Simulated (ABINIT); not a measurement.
# Pt2W (Fm-3m) in ABINIT: reference runs

Aim: a first look at Pt2W with PBE, on the cell as given and on a disturbed one.

All numbers are computed with ABINIT 10.8.3 (patched build); they aren't measurements. Logs are shortened: lines on timing, memory, paths and dates and some standing lists are left out, and cuts for length are marked. The log counts tension as positive stress, the text compression.

## 1. The crystal as given

It takes space group Fm-3m (No. 225, cubic). Conventional cell: a = 6.074 Å, b = 6.074 Å, c = 6.074 Å, α = 90.00°, β = 90.00°, γ = 90.00°. Pt (site symmetry -43m) is surrounded by 4 W at 2.63 Å. Around W (site symmetry m-3m) lie 8 Pt at 2.63 Å.

The cell was built by a generator and needn't be a form met in nature.

## 2. Single point, PBE

run.abi

```
# Pseudopotentials
pp_dirpath "./"
pseudos "Pt.GGA_PBE-JTH.xml, W.GGA_PBE-JTH.xml"

# Structure
structure "poscar:POSCAR"
natom 3

# Plane-wave basis
ecut 16.0
pawecutdg 32.0
pawxcdev 0

# k points
kptopt 1
ngkpt 8 8 8
nshiftk 1
shiftk 0.0 0.0 0.0

# Exchange and correlation
ixc 11

# Bands and occupations
nband 21
occopt 3
tsmear 0.05 eV

# SCF cycle
nstep 100
tolvrs 1.0e-9

# Output
iomode 3
prtwf 0
prteig 0
prtebands 0
enunit 2
prtden 1
prtvha 1
prtvclmb 1
prtpot 1
```

POSCAR

```
Pt2W
1.0
    0.0000000000      3.0372300000      3.0372300000
    3.0372300000      0.0000000000      3.0372300000
    3.0372300000      3.0372300000      0.0000000000
Pt W
2 1
Direct
    0.2500000000      0.2500000000      0.2500000000  Pt
    0.7500000000      0.7500000000      0.7500000000  Pt
    0.0000000000      0.0000000000      0.0000000000  W
```

Potentials or basis: JTH PAW PBE v2.0.

Started as:

```
abinit run.abi > log 2>&1
```

run.abo:

```text
.Version 10.8.3 of ABINIT
 Symmetries : space group Fm -3 m (#225); Bravais cF (face-center cubic)
================================================================================
 Values of the parameters that define the memory need of the present run
     intxc =       0    ionmov =       0      iscf =      17    lmnmax =      18
     lnmax =       6     mgfft =      30  mpssoang =       3    mqgrid =    3001
     natom =       3  nloc_mem =       2    nspden =       1   nspinor =       1
    nsppol =       1      nsym =      48    n1xccc =       1    ntypat =       2
    occopt =       3   xclevel =       2
       mpw =        1174          nfft =       27000          nkpt =          29
 PAW method is used; the additional fine FFT grid is defined by:
   mgfftf=        45    nfftf =     91125
================================================================================
================================================================================

--------------------------------------------------------------------------------
------------- Echo of variables that govern the present computation ------------
--------------------------------------------------------------------------------
 -outvars: echo values of preprocessed input variables --------
            acell      1.0000000000E+00  1.0000000000E+00  1.0000000000E+00 Bohr
              amu      1.95080000E+02  1.83850000E+02
             ecut      1.60000000E+01 Hartree
           enunit           2
              ixc          11
         kptrlatt        8    0    0      0    8    0      0    0    8
          kptrlen      6.49354019E+01
            natom           3
            nband          21
            ngfft          30      30      30
          ngfftdg          45      45      45
             nkpt          29
            nstep         100
             nsym          48
           ntypat           2
           occopt           3
        pawecutdg      3.20000000E+01 Hartree
         pawxcdev           0
        prtebands           0
           prteig           0
           prtpot           1
         prtvclmb           1
           prtvha           1
            prtwf           0
            rprim      0.0000000000E+00  5.7395328814E+00  5.7395328814E+00
                       5.7395328814E+00  0.0000000000E+00  5.7395328814E+00
                       5.7395328814E+00  5.7395328814E+00  0.0000000000E+00
          spgroup         225
           tolvrs      1.00000000E-09
           tsmear      1.83746611E-03 Hartree
            typat      1  1  2
           useylm           1
           xangst      1.5186150000E+00  1.5186150000E+00  1.5186150000E+00
                       4.5558450000E+00  4.5558450000E+00  4.5558450000E+00
                       0.0000000000E+00  0.0000000000E+00  0.0000000000E+00
            xcart      2.8697664407E+00  2.8697664407E+00  2.8697664407E+00
                       8.6092993221E+00  8.6092993221E+00  8.6092993221E+00
                       0.0000000000E+00  0.0000000000E+00  0.0000000000E+00
             xred      2.5000000000E-01  2.5000000000E-01  2.5000000000E-01
                       7.5000000000E-01  7.5000000000E-01  7.5000000000E-01
                       0.0000000000E+00  0.0000000000E+00  0.0000000000E+00
            znucl       78.00000   74.00000

================================================================================

 chkinp: Checking input parameters for consistency.

================================================================================
== DATASET  1 ==================================================================

--- !DatasetInfo
iteration_state: {dtset: 1, }
dimensions: {natom: 3, nkpt: 29, mband: 21, nsppol: 1, nspinor: 1, nspden: 1, mpw: 1174, }
cutoff_energies: {ecut:  16.0, pawecutdg:  32.0, }
electrons: {nelect:   3.40000000E+01, charge:   0.00000000E+00, occopt:   3.00000000E+00, tsmear:   1.83746611E-03, }
meta: {optdriver: 0, ionmov: 0, optcell: 0, iscf: 17, paral_kgb: 0, }
...

 Exchange-correlation functional for the present dataset will be:
  GGA: Perdew-Burke-Ernzerhof functional - ixc=11
  J.P.Perdew, K.Burke, M.Ernzerhof, PRL 77, 3865 (1996)

 Real(R)+Recip(G) space primitive vectors, cartesian coordinates (Bohr,Bohr^-1):
 R(1)=  0.0000000  5.7395329  5.7395329  G(1)= -0.0871151  0.0871151  0.0871151
 R(2)=  5.7395329  0.0000000  5.7395329  G(2)=  0.0871151 -0.0871151  0.0871151
 R(3)=  5.7395329  5.7395329  0.0000000  G(3)=  0.0871151  0.0871151 -0.0871151
 Unit cell volume ucvol=  3.7814611E+02 bohr^3
 Angles (23,13,12)=  6.00000000E+01  6.00000000E+01  6.00000000E+01 degrees

 Coarse grid specifications (used for wave-functions):

 getcut: wavevector=  0.0000  0.0000  0.0000  ngfft=  30  30  30
         ecut(hartree)=     16.000   => boxcut(ratio)=   2.05488

 Fine grid specifications (used for densities):

 getcut: wavevector=  0.0000  0.0000  0.0000  ngfft=  45  45  45
         ecut(hartree)=     32.000   => boxcut(ratio)=   2.12873

--- Pseudopotential description ------------------------------------------------
- pspini: atom type   1  psp file is ./Pt.GGA_PBE-JTH.xml
 Pseudopotential format is: paw10
 basis_size (lnmax)=  6 (lmn_size= 18), orbitals=   0   0   1   1   2   2
 Spheres core radius: rc_sph= 2.51621648
 Shapefunction is SIN type: shapef(r)=[sin(pi*r/rshp)/(pi*r/rshp)]**2
 Radius for shape functions =  2.25451594
 Compensation charge density is not taken into account in XC energy/potential

- pspini: atom type   2  psp file is ./W.GGA_PBE-JTH.xml
 Pseudopotential format is: paw10
 basis_size (lnmax)=  6 (lmn_size= 18), orbitals=   0   0   1   1   2   2
 Spheres core radius: rc_sph= 2.41188978
 Shapefunction is BESSEL type: shapef(r,l)=aa(1,l)*jl(q(1,l)*r)+aa(2,l)*jl(q(2,l)*r)
 Radius for shape functions =  2.10354610
 Compensation charge density is not taken into account in XC energy/potential

   3.76916889E+03                                ecore*ucvol(ha*bohr**3)
--------------------------------------------------------------------------------

[... 7 lines left out ...]

     iter   Etot(hartree)      deltaE(h)  residm     nres2
 ETOT  1  -120.18018542777    -1.202E+02 8.378E+00 3.682E+01
 ETOT  2  -123.34096416698    -3.161E+00 3.456E-02 6.347E+01
 ETOT  3  -123.03268029098     3.083E-01 6.611E-02 4.541E+00
 ETOT  4  -123.05617985318    -2.350E-02 6.480E-03 1.733E+00
 ETOT  5  -123.05232106270     3.859E-03 3.817E-03 3.611E-01
 ETOT  6  -123.05125284927     1.068E-03 8.143E-02 2.367E-02
 ETOT  7  -123.05145791554    -2.051E-04 1.782E-02 5.638E-03
 ETOT  8  -123.05148990811    -3.199E-05 4.927E-04 2.257E-03
 ETOT  9  -123.05149279377    -2.886E-06 6.345E-04 3.073E-04
 ETOT 10  -123.05149401583    -1.222E-06 5.398E-04 1.165E-04
 ETOT 11  -123.05149453987    -5.240E-07 4.828E-04 2.567E-05
 ETOT 12  -123.05149462834    -8.847E-08 3.387E-04 1.024E-05
 ETOT 13  -123.05149462831     2.736E-11 2.566E-04 4.367E-07
 ETOT 14  -123.05149463745    -9.142E-09 1.564E-04 1.316E-07
 ETOT 15  -123.05149463835    -9.006E-10 1.239E-04 1.218E-08
 ETOT 16  -123.05149463877    -4.166E-10 7.108E-05 1.407E-08
 ETOT 17  -123.05149463882    -5.318E-11 5.368E-05 1.172E-09
 ETOT 18  -123.05149463885    -2.552E-11 3.966E-05 1.994E-10

 At SCF step   18       nres2   =  1.99E-10 < tolvrs=  1.00E-09 =>converged.

 Cartesian components of stress tensor (hartree/bohr^3)
  sigma(1 1)= -1.49857948E-06  sigma(3 2)=  0.00000000E+00
  sigma(2 2)= -1.49857948E-06  sigma(3 1)=  0.00000000E+00
  sigma(3 3)= -1.49857948E-06  sigma(2 1)=  0.00000000E+00

--- !ResultsGS
iteration_state: {dtset: 1, }
comment   : Summary of ground state results
lattice_vectors:
- [  0.0000000,   5.7395329,   5.7395329, ]
- [  5.7395329,   0.0000000,   5.7395329, ]
- [  5.7395329,   5.7395329,   0.0000000, ]
lattice_lengths: [   8.11693,    8.11693,    8.11693, ]
lattice_angles: [ 60.000,  60.000,  60.000, ] # degrees, (23, 13, 12)
lattice_volume:   3.7814611E+02
convergence: {deltae: -2.552E-11, res2:  1.994E-10, residm:  3.966E-05, diffor: null, }
etotal    :  -1.23051495E+02
entropy   :   0.00000000E+00
fermie    :   2.71322257E-01
cartesian_stress_tensor: # hartree/bohr^3
- [ -1.49857948E-06,   0.00000000E+00,   0.00000000E+00, ]
- [  0.00000000E+00,  -1.49857948E-06,   0.00000000E+00, ]
- [  0.00000000E+00,   0.00000000E+00,  -1.49857948E-06, ]
pressure_GPa:   4.4090E-02
xred      :
- [  2.5000E-01,   2.5000E-01,   2.5000E-01, Pt]
- [  7.5000E-01,   7.5000E-01,   7.5000E-01, Pt]
- [  0.0000E+00,   0.0000E+00,   0.0000E+00,  W]
cartesian_forces: # hartree/bohr
- [ -8.79637751E-30,   4.39818875E-30,   2.93212584E-30, ]
- [  8.79637751E-30,  -4.39818875E-30,  -2.93212584E-30, ]
- [ -0.00000000E+00,  -0.00000000E+00,  -0.00000000E+00, ]
force_length_stats: {min:   0.00000000E+00, max:   1.02624404E-29, mean:   6.84162695E-30, }
...

 Integrated electronic density in atomic spheres:
 ------------------------------------------------
 Atom  Sphere_radius  Integrated_density
    1        2.51622          8.66762435
    2        2.51622          8.66762435
    3        2.41189         11.59674916

================================================================================

 ----iterations are completed or convergence reached----

 Mean square residual over all n,k,spin=   19.132E-08; max=  39.663E-06
 reduced coordinates (array xred) for    3 atoms
       0.250000000000      0.250000000000      0.250000000000
       0.750000000000      0.750000000000      0.750000000000
       0.000000000000      0.000000000000      0.000000000000
 rms dE/dt=  2.8048E-29; max dE/dt=  4.2073E-29; dE/dt below (all hartree)
    1      -0.000000000000      0.000000000000      0.000000000000
    2       0.000000000000     -0.000000000000     -0.000000000000
    3       0.000000000000      0.000000000000      0.000000000000

 cartesian coordinates (angstrom) at end:
    1      1.51861500000000     1.51861500000000     1.51861500000000
    2      4.55584500000000     4.55584500000000     4.55584500000000
    3      0.00000000000000     0.00000000000000     0.00000000000000

 cartesian forces (hartree/bohr) at end:
    1     -0.00000000000000     0.00000000000000     0.00000000000000
    2      0.00000000000000    -0.00000000000000    -0.00000000000000
    3     -0.00000000000000    -0.00000000000000    -0.00000000000000
 frms,max,avg= 4.8377608E-30 8.7963775E-30   0.000E+00  0.000E+00  0.000E+00 h/b

 cartesian forces (eV/Angstrom) at end:
    1     -0.00000000000000     0.00000000000000     0.00000000000000
    2      0.00000000000000    -0.00000000000000    -0.00000000000000
    3     -0.00000000000000    -0.00000000000000    -0.00000000000000
 frms,max,avg= 2.4876766E-28 4.5232792E-28   0.000E+00  0.000E+00  0.000E+00 e/A
 length scales=  1.000000000000  1.000000000000  1.000000000000 bohr
              =  0.529177210544  0.529177210544  0.529177210544 angstroms
 Fermi (or HOMO) energy (hartree) =   0.27132   Average Vxc (hartree)=  -0.42265
 Eigenvalues (hartree) for nkpt=  29  k points:
 kpt#   1, nband= 21, wtk=  0.00195, kpt=  0.0000  0.0000  0.0000 (reduced coord)
  -2.48727   -1.17009   -1.17009   -1.17009   -0.06277    0.04781    0.04781    0.09612
   0.09612    0.09612    0.13401    0.13401    0.13401    0.22990    0.22990    0.25197
   0.25197    0.25197    0.32359    0.32359    0.48203
      occupation numbers for kpt#   1
   2.00000    2.00000    2.00000    2.00000    2.00000    2.00000    2.00000    2.00000
   2.00000    2.00000    2.00000    2.00000    2.00000    2.00000    2.00000    1.99995
   1.99995    1.99995    0.00000    0.00000    0.00000
 prteigrs : prtvol=0 or 1, do not print more k-points.

 Fermi (or HOMO) energy (eV) =   7.38305   Average Vxc (eV)= -11.50087
 Eigenvalues (   eV  ) for nkpt=  29  k points:
 kpt#   1, nband= 21, wtk=  0.00195, kpt=  0.0000  0.0000  0.0000 (reduced coord)
 -67.68219  -31.83967  -31.83967  -31.83967   -1.70794    1.30109    1.30109    2.61565
   2.61565    2.61565    3.64666    3.64666    3.64666    6.25592    6.25592    6.85652
   6.85652    6.85652    8.80537    8.80537   13.11675
 prteigrs : prtvol=0 or 1, do not print more k-points.

--- !EnergyTerms
iteration_state     : {dtset: 1, }
comment             : Components of total free energy in Hartree
kinetic             :  2.22718900822407E+01
hartree             :  2.16371200087993E+01
xc                  : -1.33657778816071E+01
Ewald energy        : -1.08137550251851E+02
psp_core            :  9.96749340221397E+00
local_psp           : -6.43897821984716E+01
PAW spherical_terms :  8.96599993232878E+00
internal            : -1.23050606906347E+02
'-kT*entropy'       : -8.82706249126953E-04
total_energy        : -1.23051489612597E+02
total_energy_eV     : -3.34840161199169E+03
...

--- !EnergyTermsDC
iteration_state     : {dtset: 1, }
comment             : '"Double-counting" decomposition of free energy'
band_energy         : -8.68149096267663E+00
Ewald energy        : -1.08137550251851E+02
psp_core            :  9.96749340221397E+00
xc_dc               : -2.41568138372917E+01
PAW spherical_terms :  7.95774971700894E+00
internal            : -1.23050611932597E+02
'-kT*entropy'       : -8.82706249126953E-04
total_energy_dc     : -1.23051494638846E+02
total_energy_dc_eV  : -3.34840174876290E+03
...

--- !EnergyTermsWithPAWCore
iteration_state     : {dtset: 1, }
comment             : 'Components of total free energy, including PAW core contributions'
Total energy        : -5.29703862915332E+04
Total energy DC     : -5.29703862965595E+04
Total energy (eV)   : -1.44139764097773E+06
Total energy DC (eV): -1.44139764111450E+06
...

 Cartesian components of stress tensor (hartree/bohr^3)
  sigma(1 1)= -1.49857948E-06  sigma(3 2)=  0.00000000E+00
  sigma(2 2)= -1.49857948E-06  sigma(3 1)=  0.00000000E+00
  sigma(3 3)= -1.49857948E-06  sigma(2 1)=  0.00000000E+00

-Cartesian components of stress tensor (GPa)         [Pressure=  4.4090E-02 GPa]
- sigma(1 1)= -4.40897306E-02  sigma(3 2)=  0.00000000E+00
- sigma(2 2)= -4.40897306E-02  sigma(3 1)=  0.00000000E+00
- sigma(3 3)= -4.40897306E-02  sigma(2 1)=  0.00000000E+00

== END DATASET(S) ==============================================================
================================================================================

 -outvars: echo values of variables after computation  --------
            acell      1.0000000000E+00  1.0000000000E+00  1.0000000000E+00 Bohr
           etotal     -1.2305149464E+02
            fcart     -8.7963775062E-30  4.3981887531E-30  2.9321258354E-30
                       8.7963775062E-30 -4.3981887531E-30 -2.9321258354E-30
                      -0.0000000000E+00 -0.0000000000E+00 -0.0000000000E+00
            rprim      0.0000000000E+00  5.7395328814E+00  5.7395328814E+00
                       5.7395328814E+00  0.0000000000E+00  5.7395328814E+00
                       5.7395328814E+00  5.7395328814E+00  0.0000000000E+00
           strten     -1.4985794831E-06 -1.4985794831E-06 -1.4985794831E-06
                       0.0000000000E+00  0.0000000000E+00  0.0000000000E+00
           xangst      1.5186150000E+00  1.5186150000E+00  1.5186150000E+00
                       4.5558450000E+00  4.5558450000E+00  4.5558450000E+00
                       0.0000000000E+00  0.0000000000E+00  0.0000000000E+00
             xred      2.5000000000E-01  2.5000000000E-01  2.5000000000E-01
                       7.5000000000E-01  7.5000000000E-01  7.5000000000E-01
                       0.0000000000E+00  0.0000000000E+00  0.0000000000E+00
 Calculation completed.
```

Run time: 48 s. Hardware: 1 thread of Arm Neoverse V1, shared host; peak memory 0.15 GiB.

Results:

```yaml
Free_energy: -3348.4017 eV
Pressure: 0.0 GPa
Band_gap_on_the_k_mesh: none (metal or under the smearing width)
Valence_electrons_inside_the_program's_atomic_spheres: Pt 8.67; W 11.60
```

The run has no spin-orbit coupling, so splittings on Pt, W are missing.

## 3. Single point, PBE (atoms moved at random, drawn with an rms of 0.05 Å)

run.abi: that of step 2 with these lines changed.

```diff
@@ -5,4 +5,18 @@
 # Structure
-structure "poscar:POSCAR"
+acell 8.116925237 8.116925237 8.116925237
+rprim
+     0.0000000000     0.7071067812     0.7071067812
+     0.7071067812     0.0000000000     0.7071067812
+     0.7071067812     0.7071067812     0.0000000000
+ntypat 2
+znucl 78 74
 natom 3
+typat 1 1 2
+xcart
+     1.4870551431     1.5459804423     1.4845949868
+     4.5567349084     4.5601426804     4.5857313432
+     0.0049294243     0.0409023764    -0.0425029966 Angstrom
+chkprim 0
+chksymtnons 0
+tolsym 1.0e-6
 
@@ -34,8 +48,5 @@
 prtwf 0
+prtden 0
 prteig 0
 prtebands 0
-enunit 2
-prtden 1
-prtvha 1
-prtvclmb 1
-prtpot 1
+enunit 1
```

Potentials or basis: JTH PAW PBE v2.0.

Started as:

```
abinit run.abi > log 2>&1
```

Run time: 7.4 min. Hardware: 1 thread of Arm Neoverse V1, shared host; peak memory 0.3 GiB.

It converged, with:

```
Free energy            : -3348.3745 eV
Pressure               : 0.4 GPa
Largest force          : 0.602 eV/Å
Band gap on the k mesh : none (metal or under the smearing width)
```

Forces on the atoms (eV/Å):
```
Pt   0.245  0.040  0.050
Pt   0.038  0.247 -0.498
W   -0.283 -0.287  0.448
```

Stress tensor (GPa, compression positive):
```
 0.42  2.30 -0.81
 2.30  0.38  0.97
-0.81  0.97  0.52
```

Levels at points of the mesh, in eV from the Fermi level:
| k point | band 14 | band 15 | band 16 | band 17 | band 18 | band 19 | band 20 | band 21 |
| --- | --- | --- | --- | --- | --- | --- | --- | --- |
| (0.00, 0.00, 0.00) | -1.13 | -1.13 | -0.62 | -0.54 | -0.39 | 1.41 | 1.43 | 5.74 |
| (0.50, 0.00, 0.00) | -3.46 | -3.18 | -2.97 | 0.24 | 0.48 | 1.49 | 1.49 | 2.28 |
| (0.00, 0.50, 0.00) | -3.43 | -3.30 | -3.02 | 0.26 | 0.36 | 1.40 | 1.41 | 2.16 |
| (0.50, 0.50, 0.00) | -2.27 | -1.26 | -0.61 | -0.53 | -0.01 | 1.28 | 1.29 | 1.69 |
| (0.00, 0.00, 0.50) | -3.41 | -3.18 | -2.94 | 0.28 | 0.49 | 1.53 | 1.55 | 2.35 |
| (0.50, 0.00, 0.50) | -2.26 | -1.22 | -0.60 | -0.57 | -0.03 | 1.28 | 1.30 | 1.73 |
| (0.00, 0.50, 0.50) | -2.26 | -1.22 | -0.60 | -0.56 | -0.02 | 1.29 | 1.30 | 1.76 |
| (0.50, 0.50, 0.50) | -3.38 | -3.17 | -2.94 | 0.31 | 0.49 | 1.53 | 1.56 | 2.36 |

Caveat: the atomic spheres overlap. Spin-orbit coupling is left out, which matters for the levels of Pt, W.

## 4. Equation of state, PBE

run.abi: that of step 3 with these lines changed.

```diff
@@ -1 +1,12 @@
+# Datasets: one volume each
+ndtset 7
+getwfk -1
+scalecart1 3*0.9795861087
+scalecart2 3*0.9864848297
+scalecart3 3*0.9932883884
+scalecart4 3*1.0000000000
+scalecart5 3*1.0066227096
+scalecart6 3*1.0131594038
+scalecart7 3*1.0196128224
+
 # Pseudopotentials
@@ -14,9 +25,6 @@
 typat 1 1 2
-xcart
-     1.4870551431     1.5459804423     1.4845949868
-     4.5567349084     4.5601426804     4.5857313432
-     0.0049294243     0.0409023764    -0.0425029966 Angstrom
-chkprim 0
-chksymtnons 0
-tolsym 1.0e-6
+xred
+     0.2500000000     0.2500000000     0.2500000000
+     0.7500000000     0.7500000000     0.7500000000
+     0.0000000000     0.0000000000     0.0000000000
 
@@ -47,3 +55,3 @@
 iomode 3
-prtwf 0
+prtwf 1
 prtden 0
@@ -51,2 +59 @@
 prtebands 0
-enunit 1
```

Started as:

```
abinit run.abi > log 2>&1
```

Run time: 4.5 min. Hardware: 1 thread of Arm Neoverse V1, shared host; peak memory 0.17 GiB.

It converged, with:

* Equilibrium volume: 18.71 Å³/atom
* Bulk modulus: 214 GPa
* Pressure derivative of the bulk modulus: 5.1

Energy against volume, from the lowest point:
```
volume (Å³/atom)  energy (meV/atom)
          17.558              54.00
          17.931              23.65
          18.305               6.12
          18.678               0.00
          19.052               3.93
          19.426              16.72
          19.799              37.50
```

Caveat: pressures at fixed basis lie under the slope of the energies; the atomic spheres overlap.

## 5. The runs side by side

| task | cell | gap on the mesh (eV) | pressure (GPa) |
| --- | --- | --- | --- |
| single point | as given | none | 0.0 |
| single point | atoms moved at random, drawn with an rms of 0.05 Å | none | 0.4 |
| equation of state | as given | - | - |

Alike in all rows: level PBE; potentials or basis JTH PAW PBE v2.0; no spin polarisation; k mesh 8 × 8 × 8; cutoff (eV) 435; smearing fermi-dirac 0.05 eV.

Caveats: the atomic spheres overlap (some runs); pressures at fixed basis lie under the slope of the energies (some runs).

Absolute energies hang on the potentials; compare differences alone.
